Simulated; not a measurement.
The cell is AlIn3As4, ordered on the zincblende lattice (P-43m) with 8 atoms a cell; cell and atoms were relaxed with r2SCAN. Space group P-43m (No. 215), cubic; conventional cell a = 5.995 Å, 26.94 Å³ an atom. Around Al lie 4 As at 2.48 Å; around As lie 1 Al at 2.48 Å and 3 In at 2.64 Å; around In lie 4 As at 2.64 Å.

```cif
data_structure
_symmetry_space_group_name_H-M 'P-43m'
_symmetry_Int_Tables_number 215
_cell_length_a 5.9952
_cell_length_b 5.9952
_cell_length_c 5.9952
_cell_angle_alpha 90.000
_cell_angle_beta 90.000
_cell_angle_gamma 90.000
_cell_volume 215.48
loop_
_atom_site_label
_atom_site_type_symbol
_atom_site_symmetry_multiplicity
_atom_site_Wyckoff_symbol
_atom_site_fract_x
_atom_site_fract_y
_atom_site_fract_z
_atom_site_occupancy
Al1 Al 1 a 0.00000 0.00000 0.00000 1
As1 As 4 e 0.23915 0.23915 0.23915 1
In1 In 3 c 0.50000 0.50000 0.00000 1
```

3 runs of a plane-wave code on this cell differ in the functional (and in the settings that go with it). Levels are in eV from each run's valence top; v1 is the last filled band, c1 the first empty one.

Run A, mean stress 0.0 GPa (compression positive):
```tsv
point	v5	v3	v1	c1	c2	c3
Γ	-2.14	0.00	0.00	0.69	1.97	1.97
X	-2.82	-1.50	-1.17	2.59	2.77	3.17
M	-2.67	-1.12	-0.58	2.72	3.29	3.35
```

Run B, mean stress -0.2 GPa (compression positive):
```tsv
point	v5	v3	v1	c1	c2	c3
Γ	-2.33	0.00	0.00	1.51	2.86	2.86
X	-3.08	-1.64	-1.28	3.55	3.74	4.16
M	-2.91	-1.23	-0.65	3.75	4.26	4.40
```

Run C, mean stress 0.0 GPa (compression positive):
```tsv
point	v5	v3	v1	c1	c2	c3
Γ	-2.28	0.00	0.00	0.96	2.24	2.24
X	-2.99	-1.59	-1.24	2.92	3.11	3.52
M	-2.83	-1.19	-0.63	3.11	3.62	3.75
```

Q: Match the runs to r2SCAN, HSE06, PBE0.

A: A is r2SCAN, B is PBE0, C is HSE06. In order of the gap: r2SCAN 0.69, HSE06 0.96, PBE0 1.51 eV.

All values are calculated for a non-magnetic cell, which may be hypothetical.

No spin-orbit coupling is included; it can move band edges with weight on the heavy atoms by tenths of an eV.

The stress of a hybrid is loosely converged in these runs.

The meshes of the hybrids are coarse, so their gaps aren't converged to the digits shown.

Wall time of the runs with 8 atoms in the input: r2SCAN single point, 11 s; PBE band structure, 15 s; PBE relaxation, 27 s; r2SCAN relaxation, 41 s; HSE06 single point, 5.4 min; PBE0 single point, 5.9 min. They ran on 4 threads of AMD EPYC 7R43 (Zen 3). Launch command: `dft run input.yaml --threads 4 --pin off --max-ram 6451MiB --backend cpu --events-out ev --progress --plain --runs-dir out`. This isn't a like-for-like benchmark. The hosts were shared with other jobs. The program was a development build.
